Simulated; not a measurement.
An input:

```yaml
crystal:
  lattice:
    - [5.1243801543, 0.0, 0.0]
    - [-2.5621900771, 4.4378433923, 0.0]
    - [0.0, 0.0, 3.1822668242]
  atoms:
    - { symbol: Hf, position: [0.0, 0.0, 1.0] }
    - { symbol: Hf, position: [0.3333333333, 0.6666666667, 0.5] }
    - { symbol: Hf, position: [0.6666666667, 0.3333333333, 0.5] }
hamiltonian:
  xc: pbe
  pseudopotentials:
    kind: paw
    paw:
      Hf: "pseudopotentials/Hf.paw"
basis:
  ecutwfc: 420
  fft_grid_basis: typed
kpoints:
  mp_grid: { grid: [10, 10, 13], shift: [0, 0, 0] }
magnetization:
  spin_polarized: false
scf:
  occupations: { method: fermi_dirac, width: 0.1 }
output:
  stress: true
```

Terminal output

```
Engine: dft, x86_64-unknown-linux-gnu
Pseudopotentials: kind: paw
Pseudopotential: Hf, paw, valence charge 26, recommended cutoff 420 eV (normal) 
Functional definition: PBE
  parameter kappa = 0.804
  parameter beta = 0.06672455060314922
  exchange = pbe_x(kappa = kappa, mu = beta*pi^2/3)
  correlation = pbe_c(beta = beta)
Crystal: 3 atoms, lattice volume = 72.369 Å³
Basis set: ecut = 420 eV, 1409 PW (Γ)
Bands: 47, of which v1, the nominal top of the filled ones, is band 39 counted from 1 (38 counted from 0)
Symmetry: 24 space group operations
Space group: P6/mmm (ITA 191), of the structure as read, at distance tolerance 4.2e-5 Å
k-points: 98 of 1300
Non-local potential: Hf, projectors of the file, l = 0: 3, l = 1: 2, l = 2: 2, l = 3: 3
PAW form: soft (Blöchl's): semilocal exchange-correlation on the pseudo side does not see the compensation charge
PAW one-centre angular grid: Hf, 590 points (default); XC on 64 Gauss nodes
Initial density: superposition of atomic densities (neutral atoms: chi_scale 0, normalization atom), corrected by the library's trained network
Initial wavefunctions: pseudopotential atomic-orbital guess
Functional: x = pbe(κ = 0.804, μ = 0.2195149727645171), c = pbe(β = 0.06672455060314922)
SCF iter   1: F=—  HF=-47163.901012 eV  |F-HF|=—  |Δ(HF+E_count)|=         —  Δρ=9.46e-3  dr2=1.97e-1  ethr=1.77e-3  ⟨swp⟩=4.4  Hψ=13496  notcnv=0
SCF iter   2: F=—  HF=-47163.874590 eV  |F-HF|=—  |Δ(HF+E_count)|=   2.64e-2  Δρ=3.85e-3  dr2=2.31e-2  ethr=2.52e-4  ⟨swp⟩=1.0  Hψ=5394  notcnv=0
SCF iter   3: F=—  HF=-47163.870547 eV  |F-HF|=—  |Δ(HF+E_count)|=   4.04e-3  Δρ=1.48e-3  dr2=2.77e-3  ethr=2.96e-5  ⟨swp⟩=2.0  Hψ=7176  notcnv=0
SCF iter   4: F=—  HF=-47163.869607 eV  |F-HF|=—  |Δ(HF+E_count)|=   9.39e-4  Δρ=9.42e-4  dr2=1.07e-3  ethr=3.55e-6  ⟨swp⟩=2.0  Hψ=8467  notcnv=0
SCF iter   5: F=—  HF=-47163.869464 eV  |F-HF|=—  |Δ(HF+E_count)|=   1.43e-4  Δρ=2.25e-4  dr2=5.50e-5  ethr=1.37e-6  ⟨swp⟩=2.0  Hψ=8436  notcnv=0
SCF iter   6: F=—  HF=-47163.869458 eV  |F-HF|=—  |Δ(HF+E_count)|=   6.05e-6  Δρ=6.47e-5  dr2=3.52e-6  ethr=7.05e-8  ⟨swp⟩=2.0  Hψ=8392  notcnv=0
SCF iter   7: F=—  HF=-47163.869458 eV  |F-HF|=—  |Δ(HF+E_count)|=   6.84e-7  Δρ=4.90e-5  dr2=1.44e-6  ethr=4.51e-9  ⟨swp⟩=2.7  Hψ=8666  notcnv=0
SCF iter   8: F=—  HF=-47163.869455 eV  |F-HF|=—  |Δ(HF+E_count)|=   3.33e-6  Δρ=1.24e-5  dr2=1.43e-7  ethr=1.85e-9  ⟨swp⟩=2.6  Hψ=8623  notcnv=0
SCF iter   9: F=-47163.869455 eV  HF=-47163.869455 eV  |F-HF|=3.41e-8  |Δ(HF+E_count)|=   3.06e-9  Δρ=4.95e-6  dr2=4.53e-8  ethr=1.28e-10  ⟨swp⟩=4.6  Hψ=17290  notcnv=0
SCF 1 converged in 9 iterations: F = -47163.869455 eV  dr2 = 4.53e-8
SCF converged after 9 iterations
Free energy (F): -47163.869455 eV
Harris-Foulkes:  -47163.869455 eV  (|F-HF|=3.41e-8)
Internal energy: -47163.773447 eV  (E = F + TS)
E sigma→0 (E₀):  -47163.821451 eV
Entropy (-TS):   -0.096008 eV (-32.003 meV/atom)
Fermi energy:    18.118374 eV
--- Per-component energies (eV) ---
  E_band       = -31.154510
  E_kinetic    = 1264.337890
  E_local      = -15856.663629  (includes V_loc(G=0)·N_el)
  E_nonlocal   = -3734.163451
  E_hartree    = 7409.464404
  E_xc         = -897.174931
  E_vxc        = -794.437713  (∫ρ·V_xc dr)
  E_paw        = -20781.184742  (= ΣΔE_a)
  E_vpaw       = 4270.846892  (= ΣTr[D̂ρ^β])
  E_aug_tail   = -0.000004  (compensation charges beyond the density's cutoff)
  E_ewald      = -14568.388985
  E_smearing   = -0.096008  (= −TS)
  E_closure    = -0.000000  (closes the sum)
  Σ components = -47163.869455   (vs F -47163.869455, Δ=0.00e0)
--- Stress (GPa, compression-positive) ---
       -7.102561       0.000000      -0.000000
        0.000000      -7.102561      -0.000000
       -0.000000      -0.000000      -7.167346
  P = ⅓ Tr σ = -7.1242 GPa (-71.242 kbar)
```

The PBE equation of state behind this (3 atoms in its input) took 29 s on one thread (processor not recorded). The program was a development build.
